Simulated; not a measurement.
**Y started on a B site and a N vacancy, 2.99 Å apart on the ideal sites in zincblende BN, 63 atoms, charge −1**

All numbers come from an electronic-structure code (PAW, plane waves, no spin–orbit coupling) at the single k point (¼, ¼, ¼) without its symmetry partners. The atoms were relaxed with PBEsol in a fixed cell; other functionals are single points on those atoms unless said otherwise. The valence top and gap of the host come from its small cell on a dense mesh, with the band extrema sought between the mesh points, lined up by the mean potential, PBEsol gap 4.30 eV, HSE06 gap 5.80 eV, r²SCAN gap 5.01 eV. The charge correction uses an assumed dielectric constant of 7.1.

Relaxed structure:

```cif
data_structure
_symmetry_space_group_name_H-M 'P 1'
_symmetry_Int_Tables_number 1
_cell_length_a 7.2116
_cell_length_b 7.2116
_cell_length_c 7.2116
_cell_angle_alpha 90.000
_cell_angle_beta 90.000
_cell_angle_gamma 90.000
_cell_volume 375.05
loop_
_atom_site_label
_atom_site_type_symbol
_atom_site_fract_x
_atom_site_fract_y
_atom_site_fract_z
_atom_site_occupancy
B1 B 0.00026 0.99846 0.00045 1
B2 B 0.99599 0.00417 0.49631 1
B3 B 0.00065 0.50023 0.99610 1
B4 B 0.02623 0.48159 0.52643 1
B5 B 0.50085 0.99812 0.00132 1
B6 B 0.50217 0.99886 0.49993 1
B7 B 0.49759 0.50077 0.99641 1
B8 B 0.24917 0.24899 0.00280 1
B9 B 0.24529 0.23331 0.50180 1
B10 B 0.24877 0.74811 0.99254 1
B11 B 0.22265 0.77627 0.51317 1
B12 B 0.75084 0.24978 0.99919 1
B13 B 0.75583 0.24507 0.49588 1
B14 B 0.75462 0.74990 0.99801 1
B15 B 0.76177 0.75436 0.50591 1
B16 B 0.24878 0.00138 0.24620 1
B17 B 0.25136 0.00047 0.75300 1
B18 B 0.23966 0.50808 0.24456 1
B19 B 0.21518 0.46698 0.72996 1
B20 B 0.75061 0.99769 0.24871 1
B21 B 0.75030 0.00001 0.75047 1
B22 B 0.76091 0.49643 0.24824 1
B23 B 0.76075 0.50609 0.75500 1
B24 B 0.00156 0.24989 0.24814 1
B25 B 0.99503 0.24317 0.75299 1
B26 B 0.99999 0.75024 0.25134 1
B27 B 0.02406 0.76859 0.72518 1
B28 B 0.50667 0.24477 0.24340 1
B29 B 0.49730 0.23952 0.75878 1
B30 B 0.49013 0.75753 0.24630 1
B31 B 0.50500 0.75576 0.75597 1
Y1 Y 0.48357 0.50185 0.50287 1
N1 N 0.12501 0.12559 0.12468 1
N2 N 0.11832 0.11760 0.62477 1
N3 N 0.11998 0.62501 0.11748 1
N4 N 0.62609 0.12055 0.12109 1
N5 N 0.62544 0.12470 0.62470 1
N6 N 0.62431 0.62426 0.12629 1
N7 N 0.65739 0.65408 0.65319 1
N8 N 0.37585 0.37807 0.12644 1
N9 N 0.34482 0.32882 0.65659 1
N10 N 0.37416 0.87843 0.11872 1
N11 N 0.37757 0.88037 0.62620 1
N12 N 0.88066 0.37628 0.12026 1
N13 N 0.87484 0.36938 0.62725 1
N14 N 0.87553 0.87356 0.12532 1
N15 N 0.87846 0.88543 0.62289 1
N16 N 0.37846 0.12219 0.37305 1
N17 N 0.37681 0.11986 0.88436 1
N18 N 0.33076 0.66316 0.35187 1
N19 N 0.37206 0.62389 0.86670 1
N20 N 0.87780 0.12309 0.37270 1
N21 N 0.87318 0.12194 0.87713 1
N22 N 0.88578 0.62448 0.38368 1
N23 N 0.88780 0.62521 0.87216 1
N24 N 0.12920 0.36980 0.37591 1
N25 N 0.11737 0.36684 0.88185 1
N26 N 0.11748 0.88905 0.37098 1
N27 N 0.12716 0.87911 0.87487 1
N28 N 0.65512 0.34980 0.34876 1
N29 N 0.62537 0.37602 0.87489 1
N30 N 0.62543 0.87328 0.37569 1
N31 N 0.62632 0.87870 0.87996 1
```

Chemical potentials μ are those of reference phases of the elements at zero temperature by the same functional (the usual solids, diamond for C, grey Sn, and the molecules H2, N2, O2, F2, Cl2, Br2 and S8).

```tsv
functional	E(defect) − E(host) − Σ nμ + q·E_VBM (eV)	monopole (eV)	alignment (eV)	formation energy at E_F = VBM (eV)	moment (μB)	wall time, shared host
PBEsol	21.56	0.40	-0.29	21.67	0 (no spin)	32 s on 7 threads of Neoverse-V2 (relaxation)
HSE06	23.08	0.40	-0.31	23.17	0 (no spin)	53 s on 7 threads of Neoverse-V2
r²SCAN	22.59	0.40	-0.30	22.69	0 (no spin)	13 s on 7 threads of Neoverse-V2
```

(1) How does the monopole term follow by hand for this cubic cell?

HSE06 one-electron levels near the gap (the ten most localised at most), from the host's valence top, not corrected for the charge's images:

```csv
level (eV),spin,filling,atoms sharing it,element of the atom with most weight
0.18,both,2.00,11.8,N
0.26,both,2.00,6.1,N
0.49,both,2.00,7.4,N
2.75,both,2.00,9.1,B
```

r²SCAN one-electron levels near the gap (the ten most localised at most), from the host's valence top, not corrected for the charge's images:

```tsv
level (eV)	spin	filling	atoms sharing it	element of the atom with most weight
0.24	both	2.00	10.6	N
0.37	both	2.00	5.5	N
0.57	both	2.00	6.8	N
2.62	both	2.00	9.3	B
```

All elements are taken at their own reference at once; growth conditions shift these energies, within the limits that competing phases set.

One k point and a cell of this size can leave errors of several tenths of an eV in such numbers.

Results:

(1) q²·α·e²/(4πε₀)/(2εL) with the Madelung constant α = 2.837 and e²/4πε₀ = 14.40 eV·Å: 1 × 2.837 × 14.40 / (2 × 7.1 × 7.212) = 0.40 eV.
